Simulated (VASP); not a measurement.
# TiSi (Fm-3m) in VASP: relaxation of cell and atoms with PBE

Aim: the relaxation of cell and atoms of TiSi with PBE.

Program: VASP 6.6.1. These are calculated values, not measurements. Logs are shortened: lines on timing, memory, paths and dates and some standing lists are left out, and cuts for length are marked.

## Step 1: The structure

The structure is cubic, space group Fm-3m (No. 225). The conventional cell has a = 5.063 Å, b = 5.063 Å, c = 5.063 Å, α = 90.00°, β = 90.00°, γ = 90.00°. Ti (site symmetry m-3m) is surrounded by 6 Si at 2.53 Å. Si (site symmetry m-3m) is surrounded by 6 Ti at 2.53 Å.

The cell was built by a generator and needn't be a form met in nature.

## Step 2: Relaxation of cell and atoms, PBE

File INCAR:

```
  ALGO = Fast
  EDIFF = 1E-4
  EDIFFG = -0.08
  ENCUT = 520
  GGA = PE
  IBRION = 2
  ISIF = 3
  ISMEAR = 0
  LASPH = T
  LCHARG = F
  LREAL = F
  LWAVE = F
  NELM = 60
  NSW = 24
  PREC = Normal
  SIGMA = 0.15
```

File KPOINTS:

```
k-points
0
Gamma
  7 7 7
```

File POSCAR:

```
TiSi
1.0
    0.0000000000      2.5314053400      2.5314053400
    2.5314053400      0.0000000000      2.5314053400
    2.5314053400      2.5314053400      0.0000000000
Ti Si
1 1
Direct
    0.5000000000      0.5000000000      0.5000000000
    0.0000000000      0.0000000000      0.0000000000
```

Potentials or basis: VASP PAW PBE potentials, release 64 (Ti_sv, Si).

Launch:

```sh
cat potpaw_PBE.64/Ti_sv/POTCAR potpaw_PBE.64/Si/POTCAR > POTCAR
mpirun -np 1 vasp_std > vasp.out
```

OUTCAR:

```text
EDIFF = 1E-4
   EDIFFG = -0.08
   ENCUT = 520
   GGA = PE
   IBRION = 2
   ISIF = 3
   ISMEAR = 0
   LASPH = T
   LREAL = F
   NELM = 60
   NSW = 24
   PREC = Normal

 ion  position               nearest neighbor table
   1  0.500  0.500  0.500-   2 2.53   2 2.53   2 2.53   2 2.53   2 2.53   2 2.53
   2  0.000  0.000  0.000-   1 2.53   1 2.53   1 2.53   1 2.53   1 2.53   1 2.53

  LATTYP: Found a face centered cubic cell.
 ALAT       =     5.0628106800

  Lattice vectors:

 A1 = (   0.0000000000,   2.5314053400,   2.5314053400)
 A2 = (   2.5314053400,   0.0000000000,   2.5314053400)
 A3 = (   2.5314053400,   2.5314053400,   0.0000000000)

Analysis of symmetry for initial positions (statically):
=====================================================================
 Subroutine PRICEL returns:
 Original cell was already a primitive cell.

 Routine SETGRP: Setting up the symmetry group for a
 face centered cubic supercell.

 Subroutine GETGRP returns: Found 48 space group operations
 (whereof 48 operations were pure point group operations)
 out of a pool of 48 trial point group operations.

The static configuration has the point symmetry O_h .

Analysis of symmetry for dynamics (positions and initial velocities):
=====================================================================
 Subroutine PRICEL returns:
 Original cell was already a primitive cell.

 Routine SETGRP: Setting up the symmetry group for a
 face centered cubic supercell.

 Subroutine GETGRP returns: Found 48 space group operations
 (whereof 48 operations were pure point group operations)
 out of a pool of 48 trial point group operations.

The dynamic configuration has the point symmetry O_h .

 Subroutine INISYM returns: Found 48 space group operations
 (whereof 48 operations are pure point group operations),
 and found     1 'primitive' translations

----------------------------------------------------------------------------------------

                                     Primitive cell

  volume of cell :      32.4426

  direct lattice vectors                    reciprocal lattice vectors
     0.000000000  2.531405340  2.531405340    -0.197518743  0.197518743  0.197518743
     2.531405340  0.000000000  2.531405340     0.197518743 -0.197518743  0.197518743
     2.531405340  2.531405340  0.000000000     0.197518743  0.197518743 -0.197518743

  length of vectors
     3.579947764  3.579947764  3.579947764     0.342112498  0.342112498  0.342112498

  position of ions in fractional coordinates (direct lattice)
     0.500000000  0.500000000  0.500000000
     0.000000000  0.000000000  0.000000000

  ion indices of the primitive-cell ions
   primitive index   ion index
                 1           1
                 2           2

----------------------------------------------------------------------------------------

 KPOINTS: k-points

Automatic generation of k-mesh.
 Grid dimensions read from file:
 generate k-points for:    7    7    7

 Generating k-lattice:

  Cartesian coordinates                     Fractional coordinates (reciprocal lattice)
    -0.028216963  0.028216963  0.028216963     0.142857143  0.000000000  0.000000000
     0.028216963 -0.028216963  0.028216963     0.000000000  0.142857143  0.000000000
     0.028216963  0.028216963 -0.028216963     0.000000000  0.000000000  0.142857143

  Length of vectors
     0.048873214  0.048873214  0.048873214

  Shift w.r.t. Gamma in fractional coordinates (k-lattice)
     0.000000000  0.000000000  0.000000000

 Subroutine IBZKPT returns following result:
 ===========================================

 Found     20 irreducible k-points:

 Following reciprocal coordinates:
            Coordinates               Weight
  0.000000  0.000000  0.000000      1.000000
  0.142857  0.000000  0.000000      8.000000
  0.285714  0.000000  0.000000      8.000000
  0.428571  0.000000  0.000000      8.000000
  0.142857  0.142857  0.000000      6.000000
  0.285714  0.142857  0.000000     24.000000
[... 12 lines left out ...]
 -0.428571  0.428571  0.142857     24.000000
 -0.285714  0.428571  0.142857     24.000000
   k-points           NKPTS =     20   k-points in BZ     NKDIM =     20   number of bands    NBANDS=     12
   number of dos      NEDOS =    301   number of ions     NIONS =      2
   total plane-waves  NPLWV =   8000
   dimension x,y,z NGX =    20 NGY =   20 NGZ =   20
   dimension x,y,z NGXF=    40 NGYF=   40 NGZF=   40
   ions per type =               1   1
   NGX,Y,Z   is equivalent  to a cutoff of   9.29,  9.29,  9.29 a.u.
   NGXF,Y,Z  is equivalent  to a cutoff of  18.58, 18.58, 18.58 a.u.
 SYSTEM =  unknown system
   PREC   = normal    normal or accurate (medium, high low for compatibility)
   ISTART =      0    job   : 0-new  1-cont  2-samecut
   ICHARG =      2    charge: 1-file 2-atom 10-const
   ISPIN  =      1    spin polarized calculation?
   LNONCOLLINEAR =      F non collinear calculations
   LSORBIT =      F    spin-orbit coupling
   LASPH  =      T    aspherical Exc in radial PAW
   ENCUT  =  520.0 eV  38.22 Ry    6.18 a.u.   6.66  6.66  6.66*2*pi/ulx,y,z
   NELM   =     60;   NELMIN=  2; NELMDL= -5     # of ELM steps
   EDIFF  = 0.1E-03   stopping-criterion for ELM
   LREAL  =      F    real-space projection
   EDIFFG = -.8E-01   stopping-criterion for IOM
   NSW    =     24    number of steps for IOM
   IBRION =      2    ionic relax: 0-MD 1-quasi-New 2-CG
   NFREE  =      1    steps in history (QN), initial steepest desc. (CG)
   ISIF   =      3    stress and relaxation
   ISYM   =      2    0-nonsym 1-usesym 2-fastsym
   POTIM  = 0.5000    time-step for ionic-motion
   TEBEG  =    0.0;   TEEND  =   0.0 temperature during run
   PSTRESS=    0.0 pullay stress
   NELECT =      16.0000    total number of electrons
   NUPDOWN=      -1.0000    fix difference up-down
   EMIN   =  10.00;   EMAX   =-10.00  energy-range for DOS
   EFERMI =   0.00;   METHOD = LEGACY
   ISMEAR =     0;   SIGMA  =   0.15  broadening in eV -4-tet -1-fermi 0-gaus
   EFERMI_NEDOS =   21; number of points for ismear=-14 and -15
   IALGO  =     68    algorithm
   IMIX   =      4    mixing-type and parameters
     AMIX     =   0.40;   BMIX     =  1.00
     AMIX_MAG =   1.60;   BMIX_MAG =  1.00
  volume/ion in A,a.u.               =      16.22       109.47
  Fermi-wavevector in a.u.,A,eV,Ry     =   1.293431  2.444229 22.762040  1.672963
  Thomas-Fermi vector in A             =   2.425077
   LORBIT       =      0    0 simple, 1 ext, 2 COOP (PROOUT), +10 PAW based schemes
   GGA     = PE    functional components
   LHFCALC =     F    Hartree Fock is set to
   AEXX    =    0.0000 exact exchange contribution
   IVDW    =     0    specifies the selected vdW correction
   LEPSILON=     F    determine dielectric tensor
   LRPA    =     F    only Hartree local field effects (RPA)
 conjugate gradient relaxation of ions
 non-spin polarized calculation
 RMM-DIIS sequential band-by-band and
 Gauss-broadening in eV      SIGMA  =   0.15
  energy-cutoff  :      520.00
  volume of cell :       32.44
 maximum number of plane-waves:       893
   NGX = 13   NGY = 13   NGZ = 13

--------------------------------------- Ionic step        1  -------------------------------------------

 number of electron      16.0000026 magnetization

 Free energy of the ion-electron system (eV)
  ---------------------------------------------------
  ext. energy  EPLUGINS =         0.00000000
  ---------------------------------------------------
  free energy    TOTEN  =       -14.13612016 eV

  energy without entropy =      -14.13122919  energy(sigma->0) =      -14.13367468

------------------------ aborting loop because EDIFF is reached ----------------------------------------

  FORCE on cell =-STRESS in cart. coord.  units (eV):
  Direction    XX          YY          ZZ          XY          YZ          ZX
  --------------------------------------------------------------------------------------
  -------------------------------------------------------------------------------------
  Total        0.3612635      0.3612635      0.3612635     -0.0000000      0.0000000     -0.0000000
  in kB       17.8410162     17.8410162     17.8410162     -0.0000000      0.0000000     -0.0000000
  external PRESSURE =      17.8410162 kB  Pullay stress =       0.0000000 kB

 VOLUME and BASIS-vectors are now :
 -----------------------------------------------------------------------------
  energy-cutoff  :      520.00
  volume of cell :       32.44
      direct lattice vectors                 reciprocal lattice vectors
     0.000000000  2.531405340  2.531405340    -0.197518743  0.197518743  0.197518743
     2.531405340  0.000000000  2.531405340     0.197518743 -0.197518743  0.197518743
     2.531405340  2.531405340  0.000000000     0.197518743  0.197518743 -0.197518743

 POSITION                                       TOTAL-FORCE (eV/Angst)
 -----------------------------------------------------------------------------------
      2.53141      2.53141      2.53141        -0.000000      0.000000     -0.000000
      0.00000      0.00000      0.00000         0.000000     -0.000000      0.000000
 -----------------------------------------------------------------------------------
    total drift:                                0.000000      0.000000      0.000000

  FREE ENERGIE OF THE ION-ELECTRON SYSTEM (eV)
  ---------------------------------------------------
  free  energy   TOTEN  =       -14.1361201595 eV
[... 17 lines left out ...]
 VOLUME and BASIS-vectors are now :
 -----------------------------------------------------------------------------
  energy-cutoff  :      520.00
  volume of cell :       33.30
      direct lattice vectors                 reciprocal lattice vectors
     0.000000000  2.553464398  2.553464398    -0.195812403  0.195812403  0.195812403
     2.553464398  0.000000000  2.553464398     0.195812403 -0.195812403  0.195812403
     2.553464398  2.553464398  0.000000000     0.195812403  0.195812403 -0.195812403

 POSITION                                       TOTAL-FORCE (eV/Angst)
 -----------------------------------------------------------------------------------
      2.55346      2.55346      2.55346         0.000000      0.000000      0.000000
      2.55346      5.10693      2.55346        -0.000000     -0.000000     -0.000000
 -----------------------------------------------------------------------------------
    total drift:                                0.000000      0.000000      0.000000

  FREE ENERGIE OF THE ION-ELECTRON SYSTEM (eV)
  ---------------------------------------------------
  free  energy   TOTEN  =       -14.1383829274 eV

  energy  without entropy=      -14.1333787831  energy(sigma->0) =      -14.13588086

--------------------------------------- Ionic step        3  -------------------------------------------

 number of electron      16.0000026 magnetization

 Free energy of the ion-electron system (eV)
  ---------------------------------------------------
  ext. energy  EPLUGINS =         0.00000000
  ---------------------------------------------------
  free energy    TOTEN  =       -14.13938115 eV

  energy without entropy =      -14.13442533  energy(sigma->0) =      -14.13690324

 E-fermi :   8.2466     XC(G=0): -11.1029

 val. band max:        8.1553730569   @ k =   0.2857   0.2857   0.0000
 cond. band min:       8.2653772748   @ k =   0.0000   0.0000   0.0000
 fundamental gap:      0.1100042179
 Fermi energy:         8.2465954002

 k-point     1 :       0.0000    0.0000    0.0000
  band No.  band energies     occupation
      1     -48.6074      2.00000
      2     -24.8510      2.00000
      3     -24.8510      2.00000
      4     -24.8510      2.00000
      5      -1.9503      2.00000
      6       8.2654      0.85945
      7       8.2654      0.85945
      8       8.2654      0.85942
      9       8.5886      0.00126
     10       8.5886      0.00126
     11      11.5336      0.00000
     12      11.5336      0.00000

 k-point     2 :       0.1429    0.0000    0.0000
  band No.  band energies     occupation
      1     -48.6058      2.00000
      2     -24.8695      2.00000
      3     -24.8534      2.00000
      4     -24.8534      2.00000
      5      -1.5976      2.00000
      6       7.5461      2.00000
      7       7.9091      1.99854
      8       7.9091      1.99854
      9       8.5838      0.00148
     10       8.5838      0.00148
     11      11.0155      0.00000
     12      12.3919      0.00000
[... 281 lines left out ...]
 VOLUME and BASIS-vectors are now :
 -----------------------------------------------------------------------------
  energy-cutoff  :      520.00
  volume of cell :       33.02
      direct lattice vectors                 reciprocal lattice vectors
     0.000000000  2.546222850  2.546222850    -0.196369301  0.196369301  0.196369301
     2.546222850  0.000000000  2.546222850     0.196369301 -0.196369301  0.196369301
     2.546222850  2.546222850  0.000000000     0.196369301  0.196369301 -0.196369301

 POSITION                                       TOTAL-FORCE (eV/Angst)
 -----------------------------------------------------------------------------------
      2.54622      2.54622      2.54622         0.000000      0.000000     -0.000000
      0.00000      0.00000      0.00000        -0.000000      0.000000      0.000000
 -----------------------------------------------------------------------------------
    total drift:                                0.000000      0.000000      0.000000

  FREE ENERGIE OF THE ION-ELECTRON SYSTEM (eV)
  ---------------------------------------------------
  free  energy   TOTEN  =       -14.1393811482 eV

  energy  without entropy=      -14.1344253312  energy(sigma->0) =      -14.13690324

 reached required accuracy - stopping structural energy minimisation
```

It took 7.3 s on 1 thread of Intel Xeon 6975P-C (Granite Rapids), shared host; peak memory 0.12 GiB.

Results:

```yaml
Free_energy: -14.1394 eV
Relaxed_volume: 16.51 Å³/atom
Relaxed_cell: a = 3.601 Å, b = 3.601 Å, c = 3.601 Å, α = 60.00°, β = 60.00°, γ = 60.00°
Space_group_after_relaxing_to_0.05_Å: Fm-3m (No. 225)
Energy_gained_by_relaxing: 1.6 meV/atom
Ionic_steps: 3
Pressure_after_relaxing: -0.5 GPa
Band_gap_on_the_k_mesh: none (metal or under the smearing width)
```

Step by step:
```tsv
step	energy change (eV)	largest force (eV/Å)	pressure (GPa)	volume (Å³)
1	0.0000	0.0000	1.78	32.44
2	-0.0023	0.0000	-0.85	33.30
3	-0.0033	0.0000	-0.46	33.02
```

Final structure:
```
Ti Si
1.0
     0.00000    2.54622    2.54622
     2.54622    0.00000    2.54622
     2.54622    2.54622    0.00000
Ti Si
1 1
Direct
  0.50000 0.50000 0.50000
  0.00000 0.00000 0.00000
```

Caveat: the relaxation stopped at a loose force limit of 0.08 eV/Å, so its end isn't a converged minimum.
